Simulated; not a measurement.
**Notes on KP**

```
P K
1.0
     0.00000    4.58647    0.00000
     4.36859   -2.29324    0.00000
     2.97462    2.29324   -8.62824
P K
2 2
Cartesian
  5.5074 2.2932 -6.4712
  1.8358 2.2932 -2.1571
  0.0000 0.0000 0.0000
  3.6716 0.0000 -4.3141
```

Method: r2SCAN, no spin polarisation; PAW, plane waves to 500 eV, 7×7×7 Γ-centred mesh, cold occupations (width 0.1944 eV), atoms fixed.

**Question.** What happens at the Fermi level?

**Answer.** It is a metal, with about 12 states/eV a cell as the mean within 0.25 eV of the Fermi level, mostly P p (98 %).

**Question.** What is the formation energy?

**Answer.** 0.82 eV an atom against the elements' usual phases (free molecules for gases, crystals otherwise, with no correction for O₂ or N₂), so at this geometry it isn't bound against them. Relaxing would lower it.

**Question.** What does the stress say?

**Answer.** The pressure is -2.3 GPa (compression positive), so with the atoms held at these fractions the cell would first shrink. The principal stresses -3.7, -2.2, -0.9 GPa differ, so its shape would change too.

**Question.** Describe some of the short contacts.

**Answer.** P–K at 3.33 Å: least valence density 0.07 e/Å³ and ELF 0.04 there. Both are smooth PAW fields, read partly inside the augmentation spheres.

Origin: a known structure type with other elements, at an estimated volume, so it need not be a known compound. Caveats: many states at the Fermi level without spin polarisation, so a magnetic state may lie lower; the Fermi level lies in a narrow band between gaps, which spin or distortion may split; wide smearing.

Run time: the run behind this (4 atoms in its input) took 37 s of wall time on one thread (processor not recorded). The program was a development build.
